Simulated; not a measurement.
The cell is Al₄AsN₃, ordered on the zincblende lattice (R3m) with 8 atoms a cell; cell and atoms were relaxed with r2SCAN. The symmetry is R3m (No. 160, trigonal); conventional cell a = 3.250 Å, c = 33.472 Å, 12.76 Å³ an atom. N has 4 Al at 1.88–1.96 Å; N has 4 Al at 1.90–1.96 Å; N has 4 Al at 1.91–1.96 Å; As has 4 Al at 2.30–2.43 Å; Al has 4 N at 1.90–1.96 Å; Al has 4 N at 1.91–1.96 Å; Al has 3 N at 1.96 Å and 1 As at 2.43 Å; Al has 1 N at 1.88 Å and 3 As at 2.30 Å.

The questions ask for values computed with an electronic-structure code on this geometry. (Calculated; non-magnetic; the phase may be known or hypothetical.)

(1) What gap does PBE give, and where are the band edges?

(2) Estimate the gap with PBE+SOC on 10×10×10.

(3) Estimate the gap with r2SCAN on 10×10×10.

Answers

(1) With PBE the bands overlap by 1.86 eV (counted from 1, band 21 peaks at Γ and band 22 bottoms out at F): no gap.

(2) With PBE+SOC the bands overlap by 1.73 eV (counted from 1, band 42 peaks at Γ and band 43 bottoms out at F): no gap.

(3) With r2SCAN the bands overlap by 1.76 eV (counted from 1, band 21 peaks at Γ and band 22 bottoms out at F): no gap.

Only the levels marked +SOC include spin-orbit coupling.

Overlapping bands make a metal at that level, for which these meshes are coarse; small forces, stresses and energy differences are uncertain.

Cost: 5 timed runs behind this (inputs of 8 atoms) needed 11 to 86 s of wall time each (median 45 s), on 4 threads of Intel Xeon Platinum 8259CL (Skylake/Cascade Lake). For example: PBE band structure, 11 s; r2SCAN single point, 27 s; PBE relaxation, 45 s; r2SCAN relaxation, 86 s. This isn't a like-for-like benchmark. The hosts were shared, and the program was a development build.
